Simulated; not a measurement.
# Phonon dispersion of InGaP₂

All numbers below come from DFT PBE, scalar-relativistic, plane waves, PAW. Settings: 420 eV plane-wave cutoff, Γ-centred 8×8×6 mesh, fixed occupations. No spin polarisation. Phonons by linear response, acoustic sum rule imposed.

Equilibrium structure at this level:
```
CELL_PARAMETERS angstrom
4.04230 0.00000 0.00000
0.00000 4.04230 0.00000
0.00000 0.00000 5.76606
ATOMIC_POSITIONS crystal
In 0.00000 0.00000 0.00000
Ga 0.50000 0.50000 0.50000
P 0.00000 0.50000 0.72921
P 0.50000 0.00000 0.27079
```

The structure comes from a generated guess, relaxed at this level; another structure or a mixture of phases may lie lower. The q mesh is coarse, so values between its points are rough.

Force constants from linear response on a 2×2×1 q mesh.

Path: Γ–X–M–Γ–Z–R–A–Z | X–R | M–A. Only the points of the 2×2×1 mesh were computed; the rest is interpolation, which is rough on so few points. On the mesh no mode is imaginary. Distance along the path (Å⁻¹), then the branches (cm⁻¹, negative for imaginary):
```
0.000  0 0 0 81 81 204 307 314 316 317 326 347
0.194  21 24 52 81 93 199 307 310 316 317 330 346
0.389  46 51 83 88 118 188 305 306 314 317 338 343
0.583  60 77 84 106 143 176 303 306 313 313 341 345
0.777  65 84 96 101 155 169 305 306 308 312 341 347
0.972  70 84 91 107 158 175 306 307 310 313 338 345
1.166  77 80 80 111 174 188 307 308 313 317 332 340
1.360  72 78 80 105 197 201 307 312 314 323 324 334
1.554  69 80 80 98 207 207 307 316 318 318 324 331
1.829  62 76 87 110 188 196 307 308 315 326 326 334
2.104  39 68 93 120 140 183 302 304 317 326 336 336
2.379  -9 45 69 91 96 195 304 307 317 322 332 344
2.654  0 0 0 81 81 204 307 314 316 317 326 347
2.722  6 6 18 80 80 203 307 307 317 317 326 350
2.858  19 19 54 79 79 193 306 306 317 317 329 349
2.994  29 29 75 75 88 175 305 305 318 318 333 349
3.130  36 36 72 72 119 151 305 305 318 318 336 348
3.295  38 43 72 75 128 144 305 306 318 319 335 347
3.490  48 64 75 92 132 150 305 309 317 322 332 343
3.684  58 67 80 96 152 163 305 312 314 320 331 340
3.878  62 64 83 94 163 179 306 312 312 317 335 339
4.073  62 69 88 93 163 182 306 310 312 317 335 338
4.267  68 90 92 115 160 182 306 308 314 319 331 337
4.461  78 94 109 130 167 183 305 307 313 320 326 340
4.655  86 103 117 121 183 185 305 308 311 320 321 343
4.890  85 100 118 122 182 183 305 308 311 320 322 342
5.165  78 82 113 127 163 163 304 311 316 321 326 338
5.440  67 70 98 102 134 151 303 317 319 320 328 339
5.714  44 45 75 77 128 144 304 307 319 319 335 346
5.852  65 84 96 101 155 169 305 306 308 312 341 347
5.988  65 84 90 100 157 172 306 306 308 312 340 346
6.124  65 78 84 97 160 177 306 310 310 312 338 343
6.260  65 66 83 94 163 181 306 311 312 314 337 340
6.397  62 65 83 93 164 182 306 311 312 317 336 338
6.465  70 81 81 99 206 206 307 316 318 318 322 332
6.601  75 91 91 101 202 202 307 314 315 318 318 337
6.737  82 104 105 105 194 194 307 309 312 319 319 341
6.873  87 106 116 116 187 187 305 308 311 320 320 343
```

The PBE phonon run behind this took 14 min (wall time) on one thread of Arm Neoverse V2, with a peak memory of 2.1 GiB. Command: `dft run input.yaml --threads 1 --pin off --max-ram 3072MiB --backend cpu --events-out ev --progress --plain --runs-dir out`. The host was shared, and the program was a development build.
